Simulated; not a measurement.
**Ge started on a Si site and a Si vacancy, 7.55 Å apart on the ideal sites in zincblende SiC, 63 atoms, charge 0**

All numbers come from an electronic-structure code (PAW, plane waves, no spin–orbit coupling) at the single k point (¼, ¼, ¼) without its symmetry partners. The atoms were relaxed with PBEsol in a fixed cell; other functionals are single points on those atoms unless said otherwise. The valence top and gap of the host come from its small cell on a dense mesh, with the band extrema sought between the mesh points, lined up by the mean potential, PBEsol gap 1.24 eV, r²SCAN gap 1.71 eV.

Relaxed structure:

```
CELL_PARAMETERS angstrom
8.71371 0.00000 0.00000
0.00000 8.71371 0.00000
0.00000 0.00000 8.71371
ATOMIC_POSITIONS crystal
Si 0.99982 0.00023 0.50034
Si 0.99983 0.50065 0.00047
Si 0.00087 0.50002 0.50012
Si 0.49976 0.00021 0.00043
Si 0.49960 0.00038 0.50021
Si 0.49951 0.50000 0.00158
Si 0.24998 0.25017 0.99923
Si 0.24907 0.24927 0.49977
Si 0.24854 0.75184 0.00211
Si 0.24856 0.75111 0.50034
Si 0.75079 0.24917 0.00414
Si 0.75080 0.24861 0.50051
Si 0.74966 0.75021 0.99956
Si 0.75077 0.75135 0.50022
Si 0.24984 0.99919 0.25040
Si 0.24993 0.00152 0.75042
Si 0.24860 0.50011 0.24924
Si 0.24855 0.50024 0.75119
Si 0.74978 0.00150 0.25050
Si 0.74970 0.99762 0.75031
Si 0.75055 0.50025 0.24915
Si 0.75139 0.50037 0.75203
Si 0.99860 0.25017 0.25057
Si 0.00359 0.24919 0.75137
Si 0.00157 0.75190 0.24909
Si 0.99902 0.75022 0.75024
Si 0.49917 0.24927 0.24969
Si 0.49988 0.24865 0.75142
Si 0.49975 0.75110 0.24916
Si 0.49962 0.75129 0.75133
Ge 0.49998 0.50043 0.50061
C 0.13773 0.13868 0.13836
C 0.12524 0.12511 0.62494
C 0.12466 0.62557 0.12523
C 0.12501 0.62444 0.62468
C 0.62433 0.12512 0.12582
C 0.62470 0.12529 0.62535
C 0.62411 0.62447 0.12562
C 0.62980 0.62978 0.63036
C 0.37534 0.37592 0.12580
C 0.37078 0.37090 0.62969
C 0.37537 0.87594 0.12538
C 0.37582 0.87510 0.62457
C 0.87564 0.37600 0.12563
C 0.87457 0.37542 0.62552
C 0.86233 0.86478 0.13644
C 0.87547 0.87553 0.62493
C 0.37563 0.12543 0.37623
C 0.37548 0.12509 0.87597
C 0.37054 0.62936 0.37114
C 0.37533 0.62488 0.87517
C 0.87533 0.12507 0.37609
C 0.86381 0.13605 0.86441
C 0.87454 0.62491 0.37590
C 0.87558 0.62533 0.87615
C 0.12510 0.37592 0.37599
C 0.12503 0.37599 0.87628
C 0.12481 0.87596 0.37596
C 0.13590 0.86477 0.86292
C 0.62908 0.37089 0.37139
C 0.62483 0.37549 0.87523
C 0.62397 0.87511 0.37643
C 0.62433 0.87549 0.87605
```

Chemical potentials μ are those of reference phases of the elements at zero temperature by the same functional (the usual solids, diamond for C, grey Sn, and the molecules H2, N2, O2, F2, Cl2, Br2 and S8).

| functional | E(defect) − E(host) − Σ nμ + q·E_VBM (eV) | monopole (eV) | alignment (eV) | formation energy at E_F = VBM (eV) | moment (μB) | wall time, shared host |
| --- | --- | --- | --- | --- | --- | --- |
| PBEsol | 9.40 | 0.00 | 0.00 | 9.40 | 2.0 | 47 s on 7 threads of Neoverse-V2 (relaxation) |
| r²SCAN | 8.99 | 0.00 | 0.00 | 8.99 | 2.0 (absolute 3.8) | 48 s on 7 threads of Neoverse-V2 |

r²SCAN one-electron levels near the gap (the ten most localised at most), from the host's valence top:

```
level (eV)  spin  filling  atoms sharing it  element of the atom with most weight
     -0.19    up     1.00              10.5                                     C
      0.77  down     0.00              11.1                                     C
      1.09    up     0.00               3.5                                     C
      1.39  down     0.00               5.2                                     C
      1.67  down     0.00               5.7                                     C
```

All elements are taken at their own reference at once; growth conditions shift these energies, within the limits that competing phases set.

One k point and a cell of this size can leave errors of several tenths of an eV in such numbers.
